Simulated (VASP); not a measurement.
The system is Fe.

```
Fe
1.0
     0.00000    2.51451    2.51451
     2.51451    0.00000    2.51451
     2.51451    2.51451    0.00000
Fe
2
Cartesian
  0.6286 0.6286 0.6286
  4.4004 4.4004 4.4004
```

The cell was built by a generator and needn't be a form met in nature.

| Item | Value |
| --- | --- |
| Program | VASP 6.6.1 |
| Task | relaxation of cell and atoms |
| Functional | BLYP |
| Potentials or basis | VASP PAW PBE potentials, release 64 (Fe) |
| Cutoff | 600 eV |
| k mesh | 11 × 11 × 11 |
| Occupations | fermi-dirac, width 0.1 eV |
| Spin | no spin polarisation |

At the start: pressure -6.9 GPa; volume 15.90 Å³/atom.

Question: Where does the relaxation end?

Answer: Over 3 steps the energy falls by 20.6 meV/atom and the volume is 15.00 Å³/atom (-5.7 %); space group Fd-3m (No. 227, to 0.05 Å).

The path:
```
step  energy change (eV)  largest force (eV/Å)  pressure (GPa)  volume (Å³)
   1              0.0000                0.0000           -6.92        31.80
   2             -0.0174                0.0000            6.32        28.74
   3             -0.0411                0.0000           -0.05        30.00
```

Final structure:
```
CELL_PARAMETERS angstrom
0.00000 2.46619 2.46619
2.46619 0.00000 2.46619
2.46619 2.46619 0.00000
ATOMIC_POSITIONS crystal
Fe 0.12500 0.12500 0.12500
Fe 0.87500 0.87500 0.87500
```

Caveat: the PAW data sets were made with another functional, which shifts forces and pressure a little; the run has no spin polarisation.

Timing: the BLYP cell relaxation behind this (2 atoms in its input) needed 80 s of wall time on one MPI rank of Intel Xeon Platinum 8375C (Ice Lake). The command was `mpirun -np 1 vasp_std > vasp.out`. The host was shared with other jobs.
